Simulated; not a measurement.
**Y started on a Zr site and Y started on a Zr site, 7.15 Å apart on the ideal sites in cubic perovskite SrZrO3, 40 atoms, charge 0**

All numbers come from an electronic-structure code (PAW, plane waves, no spin–orbit coupling) at the single k point (¼, ¼, ¼) without its symmetry partners. The atoms were relaxed with PBEsol in a fixed cell; other functionals are single points on those atoms unless said otherwise. The valence top and gap of the host come from its small cell on a dense mesh, with the band extrema sought between the mesh points, lined up by the mean potential, PBEsol gap 3.31 eV, r²SCAN gap 3.94 eV.

Cell: a = 8.260 Å, b = 8.260 Å, c = 8.260 Å, α = 90.00°, β = 90.00°, γ = 90.00°.

Nearest atoms after relaxation, from the placed atom (for vacancies from the middle of the vacant sites): O at 2.20 Å, O at 2.20 Å, O at 2.21 Å, O at 2.21 Å, O at 2.22 Å, O at 2.22 Å, Sr at 3.40 Å, Sr at 3.40 Å.

Chemical potentials μ are those of reference phases of the elements at zero temperature by the same functional (the usual solids, diamond for C, grey Sn, and the molecules H2, N2, O2, F2, Cl2, Br2 and S8).

```csv
functional,E(defect) − E(host) − Σ nμ + q·E_VBM (eV),monopole (eV),alignment (eV),formation energy at E_F = VBM (eV),moment (μB),"wall time, shared host"
PBEsol,3.81,0.00,0.00,3.81,2.0,82 s on 7 threads of Neoverse-V2 (relaxation)
r²SCAN,4.67,0.00,0.00,4.67,2.0,56 s on 7 threads of Neoverse-V2
```

PBEsol tends to spread a hole over several anions where a hybrid would trap it on one, and single points on PBEsol atoms lack that distortion.

All elements are taken at their own reference at once; growth conditions shift these energies, within the limits that competing phases set.

The ideal cubic host may itself distort, and that gain is in these energies.

One k point and a cell of this size can leave errors of several tenths of an eV in such numbers.
